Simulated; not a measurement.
**What a trial cell of Sb3C2 relaxes into**

Level of theory: DFT PBE, scalar-relativistic, plane waves, PAW. Cutoff 420 eV, Γ-centred k mesh, Gaussian smearing, no spin polarisation in the final step.

The start puts Sb3C2 on the sites of a reported Mg3P2 cell (Pn-3m, No. 224), with C in place of P, Sb in place of Mg, at a guessed volume.

```xyz
10
Lattice="6.0962 0.0000 0.0000 0.0000 6.0962 0.0000 0.0000 0.0000 6.0962" Properties=species:S:1:pos:R:3 pbc="T T T"
Sb    0.0000    3.0481    3.0481
Sb    0.0000    3.0481    0.0000
Sb    3.0481    0.0000    3.0481
Sb    0.0000    0.0000    3.0481
Sb    3.0481    0.0000    0.0000
Sb    3.0481    3.0481    0.0000
C     1.5241    1.5241    1.5241
C     1.5241    4.5722    4.5722
C     4.5722    4.5722    1.5241
C     4.5722    1.5241    4.5722
```

Steps on the 6×6×6 mesh (10 atoms). 4 of 5 steps are shown, and the free energy counts from the last. Trial steps that were taken back and renewals of the plane-wave basis can be among the rows.

```json
{"step": "1", "ΔF (meV/atom)": "7.3", "V (Å³/atom)": "22.66", "P (GPa)": "-2.58"}
{"step": "2", "ΔF (meV/atom)": "21.4", "V (Å³/atom)": "20.39", "P (GPa)": "5.55"}
{"step": "3", "ΔF (meV/atom)": "-0.4", "V (Å³/atom)": "21.88", "P (GPa)": "-0.30"}
{"step": "5", "ΔF (meV/atom)": "0.0", "V (Å³/atom)": "21.78", "P (GPa)": "0.00"}
```

A final relaxation ran on a 6×6×6 mesh. The relaxed crystal, Pn-3m (No. 224):

```
Sb C
1.0
     6.01707    0.00000    0.00000
     0.00000    6.01707    0.00000
     0.00000    0.00000    6.01707
Sb C
6 4
Direct
  0.00000 0.50000 0.50000
  0.00000 0.50000 0.00000
  0.50000 0.00000 0.50000
  0.00000 0.00000 0.50000
  0.50000 0.00000 0.00000
  0.50000 0.50000 0.00000
  0.25000 0.25000 0.25000
  0.25000 0.75000 0.75000
  0.75000 0.75000 0.25000
  0.75000 0.25000 0.75000
```

```json
{
  "Volume per atom": "21.78 Å³",
  "Density": "5.93 g/cm³",
  "Energy over the elements": "1.83 eV/atom",
  "Gap on the 6×6×6 mesh": "0 eV (a metal)"
}
```

Formation energies are uncorrected and refer to the elements' standard structures at the same level.

The final run used a 6×6×6 mesh on its 10-atom cell and 0.10 eV smearing. The k mesh leaves about 4 meV/atom of noise in metals. Spin–orbit coupling is left out.

Symmetry constrained the relaxation, so the result can be a saddle point.

Cost: 2 runs of about 3.4 core-minutes in all, on Intel Xeon Processor @ 2.50GHz (Skylake/Cascade Lake) (shared hosts).